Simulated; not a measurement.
A plane-wave DFT run (scalar-relativistic PAW potentials unless the input names others): input and command.

```yaml
crystal:
  lattice:
    - [-3.808467, 3.804228, -3.776756]
    - [3.840673, 3.836509, 3.776831]
    - [3.808413, -3.804303, -3.776777]
  atoms:
    - { symbol: Cu, position: [0.2535475469, 0.0002151382, 0.7472687989] }
    - { symbol: Cu, position: [0.4947829344, 0.0002712928, 0.5061307545] }
    - { symbol: Cu, position: [0.7478576387, 0.4981860441, 0.7509654] }
    - { symbol: Cu, position: [0.2515578397, 0.2427983578, 0.4994903013] }
    - { symbol: Cu, position: [0.501979948, 0.7545811349, 0.7507261987] }
    - { symbol: Cu, position: [0.9982057569, 0.9982568338, 0.0006609839] }
    - { symbol: Cu, position: [0.0044906231, 0.7545793878, 0.2532295376] }
    - { symbol: Cu, position: [0.7439143848, 0.242792406, 0.9918711875] }
    - { symbol: Pd, position: [0.9927368538, 0.2456916711, 0.7502931642] }
    - { symbol: Pd, position: [0.0056010905, 0.5047614599, 0.49979554] }
    - { symbol: Pd, position: [0.7572898008, 0.9980371542, 0.2413793394] }
    - { symbol: Pd, position: [0.4960179941, 0.2456867371, 0.2535754968] }
    - { symbol: Pd, position: [0.7534706177, 0.753341422, 0.5116177924] }
    - { symbol: Pd, position: [0.246912031, 0.4994399469, 0.2531393516] }
    - { symbol: Pd, position: [0.5059093472, 0.4931057509, 0.9878140483] }
    - { symbol: Pd, position: [0.2423568791, 0.7533644439, 0.0005041432] }
basis:
  ecutwfc: 420
kpoints:
  mp_grid: { grid: [6, 6, 6] }
hamiltonian:
  xc: pbe
scf:
  occupations: { method: gaussian, width: 0.1 }
  max_iter: 3
output:
  forces: true
  eigenvalues: true
  stress: true
```

```bash
dft run input.yaml --threads 4 --pin off --max-ram 9216MiB --backend cpu --events-out ev --progress --plain --runs-dir out
```

Abridged log:
```
Basis set: ecut = 420 eV, 4259 PW (Γ), exchange–correlation on 90×90×90 points (8 copies of the dense FFT grid, shifted against one another)
Bands: 178, of which v1, the nominal top of the filled ones, is band 148 counted from 1 (147 counted from 0)
Symmetry: 1 space group operations
k-points: 112 of 216 (time reversal used)
SCF iter   1: F=—  HF=-108785.498376 eV  |F-HF|=—  |Δ(HF+E_count)|=         —  Δρ=4.57e-3  dr2=3.78e-2  ethr=1.77e-3  ⟨swp⟩=6.5  Hψ=191821  notcnv=0
SCF iter   2: F=—  HF=-108785.495649 eV  |F-HF|=—  |Δ(HF+E_count)|=   2.73e-3  Δρ=1.84e-3  dr2=9.22e-3  ethr=1.28e-5  ⟨swp⟩=4.0  Hψ=99685  notcnv=0
SCF iter   3: F=—  HF=-108785.494738 eV  |F-HF|=—  |Δ(HF+E_count)|=   9.12e-4  Δρ=1.05e-3  dr2=3.76e-3  ethr=3.12e-6  ⟨swp⟩=4.0  Hψ=96663  notcnv=0
```

Question: Find the fault.

Answer: The fault is too few SCF iterations (scf.max_iter: not typed → 3, the first being the value of the sound run). Setting it back cures it. The log, from which this was withheld above, says: «Error: did not converge after 3 iterations: dr2 = 3.76e-3 (threshold 1.00e-7), under the density mixer `msr1`, which `scf.mixing.algorithm: auto` chose by the deck's other keys (type `scf.mixing.algorithm: msr1` to keep it); raise `scf.max_iter`, which need not help a stalled SCF, or adjust the mixing (`scf.mixing`) or, under a smearing, its width (`scf.occupations.width` …» The run stopped without converging. A reference run from the same start on usual settings converged with pressure -0.05 GPa, largest force 0.022 eV/Å, no gap on the mesh.

It took 100 s on 4 threads of Intel(R) Xeon(R) Platinum 8488C (Sapphire Rapids), on a shared host, peak memory 3.1 GiB.